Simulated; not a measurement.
Theory: DFT PBE, scalar-relativistic, plane waves, PAW. All cells share a 420 eV cutoff and Γ-centred k meshes spaced at most about 0.3 Å⁻¹ (2π included). No spin polarisation.

These are static total energies at zero pressure.

Compare these two cells of Cd4Se3S, each relaxed at this level.

A. Space group P-4m2 (No. 115), tetragonal, a = 4.337 Å, c = 12.233 Å. Cd on its first site is surrounded by 2 S at 2.59 Å and 2 Se at 2.67 Å; around Cd on its second site lie 4 Se at 2.68 Å; Se on a site of symmetry 2mm is surrounded by 4 Cd at 2.67–2.68 Å; around Se on a site of symmetry -4m2 lie 4 Cd at 2.68 Å; S has 4 Cd at 2.59 Å.

B. Space group P3m1 (No. 156), trigonal, a = 4.335 Å, c = 14.154 Å. Cd on its first site has 3 S at 2.61 Å and 1 Se at 2.69 Å; Cd on its second site has 4 Se at 2.67–2.68 Å; Cd on its third site has 4 Se at 2.67–2.69 Å; Se on its first site is surrounded by 4 Cd at 2.67–2.69 Å; around S lie 4 Cd at 2.57–2.61 Å; 3 more sites not described.

Problem. Which is lower in energy, and by how much?

Solution. They are level within the accuracy (2 meV/atom apart, with A the lower in these runs). A has Se and S ordered on zinc blende sites, space group P-4m2 (No. 115), 28.8 Å³/atom and a gap of 0.59 eV on its mesh; B has Se and S ordered on wurtzite sites, space group P3m1 (No. 156), 28.8 Å³/atom and a gap of 0.59 eV. Both come from invented guesses.

Kohn–Sham gaps at this level usually fall short of measured ones. Cells relaxed within their symmetry can be saddle points.
